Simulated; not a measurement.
Level of theory: DFT PBE, scalar-relativistic, plane waves, PAW. All cells share a 420 eV cutoff and Γ-centred k meshes spaced about 0.3 Å⁻¹ or finer (0.25 for metals, 2π included). No spin polarisation.

These are static total energies at zero pressure.

Two relaxed structures of MgCd₃Se₄:

A. Space group P6_3mc (No. 186), hexagonal, a = 8.695 Å, c = 7.091 Å. Mg is surrounded by 4 Se at 2.60 Å; Cd has 4 Se at 2.68–2.69 Å; Se on a site of symmetry m is surrounded by 1 Mg at 2.60 Å and 3 Cd at 2.68–2.69 Å; Se on a site of symmetry 3m is surrounded by 1 Mg at 2.60 Å and 3 Cd at 2.68 Å.

B. Space group P-43m (No. 215), cubic, a = 6.144 Å. Around Mg lie 4 Se at 2.60 Å; around Cd lie 4 Se at 2.68 Å; Se has 1 Mg at 2.60 Å and 3 Cd at 2.68 Å.

**Question.** Which is lower in energy, and by how much?

**Answer.** They are level within the accuracy (under 1 meV/atom apart). A has Mg and Cd ordered on wurtzite sites, space group P6_3mc (No. 186), 29.0 Å³/atom and a gap of 1.03 eV on its mesh; B has Mg and Cd ordered on zinc blende sites, space group P-43m (No. 215), 29.0 Å³/atom and a gap of 0.99 eV. Both come from trial cells of a structure search.

Kohn–Sham gaps at this level usually fall short of measured ones. Cells relaxed within their symmetry can be saddle points.

Timing: of two of the runs behind this (PBE cell relaxation; inputs of 8 to 16 atoms), the shorter took 2.9 min of wall time and the longer 15 min, on one thread of Arm Neoverse V1. Launch command: `dft run input.yaml --threads 1 --pin off --max-ram 2560MiB --backend cpu --events-out ev --progress --plain --runs-dir out`. The hosts were shared, and the program was a development build.
